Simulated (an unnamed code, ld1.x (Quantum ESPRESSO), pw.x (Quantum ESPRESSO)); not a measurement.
**From atom to crystal: TM potential for Ta (Z = 73)**

| Quantity | Value |
| --- | --- |
| Element | tantalum (Ta) |
| Generator | ld1.x (Quantum ESPRESSO) 7.5 |
| Type | norm-conserving Troullier–Martins (Kleinman–Bylander form) |
| Functional | PBE |
| Relativity | scalar-relativistic |
| Frozen core | [Xe] 4f14 |
| Valence charge | 5 |
| Reference configuration | 5d3 6s1 6p0 (charge +1) |
| Partial waves | 6s (bound): rc 2.95 bohr; 6p (bound, empty): rc 3.85 bohr; 5d (bound): rc 1.85 bohr |
| Local potential | all-electron potential smoothed inside 2.75 bohr (lloc = -1) |
| Core correction | a·sin(br)/r model core inside 1.80 bohr |

Crystal test: fcc Ta in pw.x 7.5, no spin, 13³ k-points, Fermi–Dirac smearing 0.01 Ry, cutoffs 50/200 Ry. The reference is all-electron LAPW (unnamed code) with the same functional, mesh and smearing; V0 and B0 come from Birch–Murnaghan fits to the pressures at five volumes. Errors are pseudo minus all-electron; Δ is the rms difference of the E(V) curves that follow from these fits, minima aligned, over ±6 % about the mean V0. Mesh and smearing are coarse, so the numbers serve the comparison and aren't converged zero-temperature values; the lattice is a test structure that the element need not adopt.

All-electron: a0 = 4.224 Å (V0 = 18.84 Å³/atom), B0 = 188.4 GPa.

Task: How far does the potential miss the all-electron equation of state?

Result: mean pressure error (GPa): -4.44; a0 (Å): 4.191; a0 error (%): -0.79; B0 error (%): +3.9; Δ (meV/atom): 18.6. The largest radius (3.85 bohr) exceeds half the bond length (2.83 bohr), so the spheres overlap, which is one possible source of error among others. This is a poor potential for the solid. The logarithmic derivative shows an extra or strongly shifted pseudo pole above the reference energy (s near 0.20 Ry, p near 1.35 Ry).

```tsv
V (Å³/atom)	P all-electron (GPa)	P pseudo (GPa)
17.984	9.60	4.66
18.458	4.06	-0.61
18.931	-0.85	-5.29
19.404	-5.22	-9.42
19.878	-9.10	-13.07
```

Task: At the middle volume, how do free energy and pressure move when the wave cutoff is lowered (ecutrho kept at four times it)?

Result:

```json
{"cutoff (Ry)": "22", "shift of F (meV/atom)": "+310.7", "shift of P (GPa)": "-11.75"}
{"cutoff (Ry)": "30", "shift of F (meV/atom)": "+15.6", "shift of P (GPa)": "-1.04"}
{"cutoff (Ry)": "40", "shift of F (meV/atom)": "+1.6", "shift of P (GPa)": "+0.05"}
```

The run at the middle volume (84 k-points, 9 iterations) took about 6 s on one core of a shared host (Neoverse-V1, 32 threads, 247 GiB, load 23).
